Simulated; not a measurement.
# Structures of MoS$_{3}$: which is lowest?

Plane-wave DFT with scalar-relativistic PAW potentials, cutoff 420 eV, Γ-centred meshes chosen by cell and gap, Gaussian smearing with energies taken to zero width. Every cell was relaxed (cell and atoms) in a run of its own, within the symmetry of its start. Functional: PBE.

Relaxed structures (starts from databases or built by putting these elements on another compound's sites):
A. Pm-3m, 4 atoms in the computed cell, a = 4.681 Å; sites (symmetry × multiplicity) Mo m-3m × 1, S 4/mm.m × 3; start: built
B. P6_3/mmc, 8 atoms in the computed cell, a = 4.338 Å, c = 7.758 Å; sites (symmetry × multiplicity) Mo -6m2 × 2, S -6m2 × 2 + 3m. × 4; start: built
C. Fm-3m, 4 atoms in the computed cell, a = 6.139 Å; sites (symmetry × multiplicity) Mo m-3m × 4, S -43m × 8 + m-3m × 4; start: built

Rank them by energy. Could pressure change the order?

| structure | group | E − E(lowest) (meV/atom) | V (Å³/atom) | gap on mesh (eV) |
| --- | --- | --- | --- | --- |
| A | Pm-3m | 0.0 | 25.64 | 0.00 |
| B | P6_3/mmc | 197 | 15.81 | 0.00 |
| C | Fm-3m | 475 | 14.46 | 0.00 |

A is lowest, 197 meV/atom under B. B is denser by 9.83 Å³/atom, so pressure favours it: ΔE/ΔV, with ΔE in eV and 1 eV/Å³ = 160.2 GPa, gives about 3.2 GPa for equal enthalpy if both cells were rigid, a rough figure since the two compress differently. Other structures may lie lower than all of these, and vibrations aren't counted.

Cost: 3 timed runs behind this (PBE cell relaxation; inputs of 4 to 8 atoms) took 14 to 92 s of wall time each, on one thread of Intel Xeon 6975P-C (Granite Rapids) or Intel Xeon Platinum 8488C (Sapphire Rapids). Launch command: `dft run input.yaml --threads 1 --pin off --max-ram 2560MiB --backend cpu --events-out ev --progress --plain --runs-dir out`. The hosts were shared, and the program was a development build.
